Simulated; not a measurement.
# LiBr from its elements: all-electron against pseudopotential results

```
CELL_PARAMETERS angstrom
0.00000 2.73972 2.73972
2.73972 0.00000 2.73972
2.73972 2.73972 0.00000
ATOMIC_POSITIONS crystal
Li 0.00000 0.00000 0.00000
Br 0.50000 0.50000 0.50000
```

The cell comes from a relaxation on PAW files under the same functional, begun from a database entry that needn't be the ground state.

Level of theory: DFT with r²SCAN, scalar-relativistic, in the program; a Γ-centred 9×9×9 k mesh, Fermi–Dirac smearing of 0.02 eV, no spin polarisation. LAPW: all electrons, basis error target 0.5 meV/atom; PAW: frozen-core files, cutoff 500 eV.

The elements are taken as Br solid Br2, Li bcc, each relaxed on PAW files under the same functional and computed by the same method as the compound; zero-point and thermal terms are left out. The functional lacks long-range dispersion, which matters for the layered or molecular reference states.

The PAW files were made under PBE.

(1) Give the formation energy by each method, with the residual pressure at this cell and the LAPW gap.

(2) Give the LAPW value for one formula unit in kJ/mol.

## Answers

(1) 

| method | ΔE(formation) (eV/atom) | P at this cell (GPa) | gap (eV) |
| --- | --- | --- | --- |
| LAPW | -1.736 | 0.00 | 5.88 |
| PAW | -1.736 | 0.01 | – |

(2) -1.736 eV/atom × 2 atoms × 96.485 kJ/(mol·eV) = -335.0 kJ/mol, at zero temperature and without zero-point motion.

Run times: of two timed runs behind this (inputs of 2 atoms), the shorter needed 2.7 s of wall time and the longer 8.6 s, on one thread of AMD EPYC 7R43 (Zen 3). Launch command: `dft run input.yaml --threads 1 --pin off --max-ram 2048MiB --backend cpu --events-out ev --progress --plain --runs-dir out`. The hosts were shared, and the program was a development build.
